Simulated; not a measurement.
All numbers below come from DFT PBE, scalar-relativistic, plane waves, PAW, and for the lanthanide a 4f-in-core norm-conserving potential. Settings: cutoff 630 eV, Γ-centred meshes spaced at most about 0.3 Å⁻¹, and about 0.25 Å⁻¹ or finer for metals (2π included), Gaussian smearing. No spin polarisation.

These are static total energies at zero pressure.

Two forms of Dy₃I₂ were relaxed alike.

A.

Space group P6/mmm (No. 191). a = 5.725 Å, b = 5.725 Å, c = 9.143 Å, α = 90.00°, β = 90.00°, γ = 120.00°
| atom | site | symmetry | x | y | z |
| --- | --- | --- | --- | --- | --- |
| Dy | 2e | 6mm | 0.0000 | 0.0000 | 0.3419 |
| Dy | 1a | 6/mmm | 0.0000 | 0.0000 | 0.0000 |
| I | 2c | -6m2 | 0.3333 | 0.6667 | 0.0000 |

B.

Space group Pm-3m (No. 221). a = 5.675 Å, b = 5.675 Å, c = 5.675 Å, α = 90.00°, β = 90.00°, γ = 90.00°
| atom | site | symmetry | x | y | z |
| --- | --- | --- | --- | --- | --- |
| Dy | 3d | 4/mm.m | 0.5000 | 0.0000 | 0.0000 |
| I | 1b | m-3m | 0.5000 | 0.5000 | 0.5000 |
| I | 1a | m-3m | 0.0000 | 0.0000 | 0.0000 |

Question: Which would you expect to be lower, and how large is the difference?

Answer: B is lower, by 280 meV/atom. A has space group P6/mmm (No. 191), 51.9 Å³/atom and no gap on its mesh; B has space group Pm-3m (No. 221), 36.6 Å³/atom and no gap. Counting I atoms around Dy (those within 1.25 times the shortest such distance or 1.15 times the sum of covalent radii, 1.27 where that leaves under three; a plus sign parts nearer from farther groups; the shortest distance is added where it exceeds 1.18 times the sum of covalent radii; a slash parts the counts of unlike sites), A has Dy 6/6 from 4.5 Å and B has Dy 2+4. The denser one is the lower, and pressure would at first widen the difference. Even the lower one lies +0.34 eV/atom against the reference forms of the elements (uncorrected), so neither is stable at this level. In A, Dy on a site of symmetry 6mm has 1 Dy at 2.89 Å and 1 Dy at 3.13 Å; Dy on a site of symmetry 6/mmm is surrounded by 2 Dy at 3.13 Å and 6 I at 3.31 Å; around I lie 3 I at 3.31 Å and 3 Dy at 3.31 Å. In B, Dy has 2 I at 2.84 Å, 4 I at 4.01 Å and 8 Dy at 4.01 Å; around I on its first site lie 12 Dy at 4.01 Å; I on its second site has 6 Dy at 2.84 Å. Both come from invented guesses. The lowest form computed isn't among them: it has space group R32 (No. 155), 32.8 Å³/atom and lies 0.72 eV/atom below the best shown.

These runs have no spin–orbit coupling, which can matter for I. In P6/mmm, Pm-3m an odd number of valence electrons (the lanthanide is held trivalent, its 4f shell in the core) allows no gap without spin; another valence of the lanthanide, a larger cell or a magnetic state could open one. Cells relaxed within their symmetry can be saddle points. Some structure types and database cells were kept out of the candidates from the start, so a known form may be missing.

The lanthanide is trivalent by construction, without f bands, f moments or other valences.
